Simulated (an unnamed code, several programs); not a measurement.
AlBSb2 as one 4-atom ordering (R3m) on the zincblende lattice, relaxed with r2SCAN in the unnamed code (plane waves, PAW): space group R3m (No. 160), trigonal; a = 4.030 Å, c = 20.267 Å in the conventional setting, 23.76 Å³ an atom. Around B lie 4 Sb at 2.29–2.43 Å; around Al lie 4 Sb at 2.57–2.67 Å; around Sb lie 3 B at 2.43 Å and 1 Al at 2.67 Å; around Sb lie 1 B at 2.29 Å and 3 Al at 2.57 Å. The cell was then scaled with its shape and fractional coordinates held, which makes it stiffer than a relaxed compression. The cell comes from a prototype generator: it can be a known phase or a hypothetical one. Spin polarisation is off.

| V (Å³/atom) | E (meV/atom) |
| --- | --- |
| 22.330 | 20.95 |
| 23.755 | 0.00 |
| 24.468 | 4.51 |
| 25.180 | 17.05 |

**Question.** Pass a cubic E = c₀ + c₁u + c₂u² + c₃u³, with u = V − 23.933 Å³, through these points.

**Answer.** c₀ = 0.29, c₁ = +3.263, c₂ = 8.998, c₃ = -0.6717 (meV and Å³).

**Question.** Where is the minimum, and what bulk modulus follows?

**Answer.** dE/du = 0 at u = -0.178, so V₀ = 23.76 Å³. B = V₀ d²E/dV² = 23.76 × (2c₂ + 6c₃u) = 23.76 × 18.712 = 445 meV/Å³, and 1 meV/Å³ is 0.16022 GPa: 71 GPa. A third-order Birch-Murnaghan fit to all five points gives 23.75 Å³ and 71 GPa.

**Question.** Predict the energy and the pressure at the withheld volume, 23.042 Å³.

**Answer.** With u = -0.891: E ≈ 5.00 meV and P = −dE/dV ≈ +2.30 GPa. The run gives 4.95 meV and, from its stress, +2.28 GPa.

Timing: 5 of the runs behind this (r2SCAN single point; inputs of 4 atoms) took 8.5 to 9.9 s of wall time each (median 9.2 s), on 2 threads of Arm Neoverse V1. Launch command: `dft run input.yaml --threads 2 --pin off --max-ram 2764MiB --backend cpu --events-out ev --progress --plain --runs-dir out`. The hosts were shared with other jobs. The unnamed code was a development build.
